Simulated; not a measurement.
## MgSe (wurtzite): the band gap by level of theory

All numbers come from a PAW code. Values at 0 K without nuclear motion; no magnetic order is allowed, and the phase may be a hypothetical one.

Structure: wurtzite MgSe, at its r2SCAN minimum. Space group P6_3mc (No. 186), hexagonal; conventional cell a = 4.223 Å, c = 6.812 Å, 26.30 Å³ an atom. Mg is surrounded by 4 Se at 2.57–2.58 Å; Se is surrounded by 4 Mg at 2.57–2.58 Å.

Relaxed lattice by functional, symmetry kept:
```json
{"functional": "PBE", "k mesh": "6×6×4", "a (Å)": "4.258", "c (Å)": "6.863", "volume (Å³/atom)": "26.93"}
{"functional": "r2SCAN", "k mesh": "6×6×4", "a (Å)": "4.223", "c (Å)": "6.812", "volume (Å³/atom)": "26.30"}
{"functional": "PBEsol", "k mesh": "6×6×4", "a (Å)": "4.219", "c (Å)": "6.786", "volume (Å³/atom)": "26.15"}
{"functional": "LDA", "k mesh": "6×6×4", "a (Å)": "4.172", "c (Å)": "6.715", "volume (Å³/atom)": "25.31"}
```

On this one geometry the levels give:
```csv
level,k mesh,gap (eV),kind,edges,least direct gap (eV),rough cost
LDA,12×12×4,2.39,direct,Γ,2.39,40 core-seconds
PBE,12×12×4,2.66,direct,Γ,2.66,60 core-seconds
PBE+SOC,12×12×4,2.55,direct,Γ,2.55,4 core-minutes
r2SCAN,12×12×4,3.35,direct,Γ,3.35,80 core-seconds
HSE06,6×6×4,3.63,direct,Γ,3.63,8 core-minutes
DDH-PBE0,6×6×4,4.05,direct,Γ,4.05,14 core-minutes
PBE0,6×6×4,4.28,direct,Γ,4.28,9 core-minutes
"G0W0@PBE (314 empty bands, 120 eV, 6×6×2)",6×6×2,4.11,–,Γ (mesh),–,25 core-minutes
```
PBE: smearing of 0.02 eV; the others have fixed occupations.
Wave cutoffs: 420 eV, 500 eV (r2SCAN).
The G0W0 gap is PBE's gap over the path plus the quasiparticle shift read on the mesh. G0W0 values are finite-basis, finite-mesh values.
Costs come from shared machines and give only the order; PBE's includes the band path. The runs had 2 threads of Arm Neoverse N1, on a shared host.

With HSE06 the gap is 3.63 eV and direct, at Γ. Spin-orbit coupling changes the PBE gap by -0.11 eV, to 2.55 eV.

Set against the finite-basis gap of 4.11 eV from G0W0@PBE (314 empty bands, 120 eV, 6×6×2), the closest functional is DDH-PBE0, which differs by -0.06 eV, at about 10 times r2SCAN's cost; G0W0 itself took about 19 times r2SCAN's cost. The others: PBE0 +0.17, HSE06 -0.48, r2SCAN -0.76, PBE -1.45, LDA -1.72 eV. The yardstick's own error is a tenth of an eV or more. r2SCAN covers 71 % of the step from PBE to HSE06, while HSE06 needs about 6 times r2SCAN's cost (on a coarser mesh). For gaps to 0.1 eV, spin-orbit coupling (up to 0.11 eV here) has to be included. All these functionals give a gap of the same kind, direct.

r2SCAN (ground state on 6×6×4): ε∞: 4.20 along x and y, 4.30 along z. Born charges, averaged over directions: Mg +1.90, Se -1.90 e. PBE (ground state on 6×6×4): ε∞: 4.62 along x and y, 4.73 along z. Born charges, averaged over directions: Mg +1.91, Se -1.91 e.

On the PBEsol cell (a = 4.219 Å, c = 6.786 Å), with PBEsol: The zone-centre optical frequencies run from 54 to 289 cm⁻¹, none imaginary (the rest of the zone wasn't tested). With the long-range field the highest mode reaches 335 cm⁻¹. By the program's warning the force constants, and with them frequencies and ε⁰, aren't converged on this mesh. The clamped-ion dielectric constant comes out as 4.71 along x and y, 4.84 along z. With the ions relaxed, ε⁰ is 7.1 along x and y, 7.7 along z. Born charges, averaged over directions: Mg +1.90, Se -1.90 e.

Only the levels marked +SOC include spin-orbit coupling.

The meshes of the hybrids are coarse, so their gaps aren't converged to the digits shown.
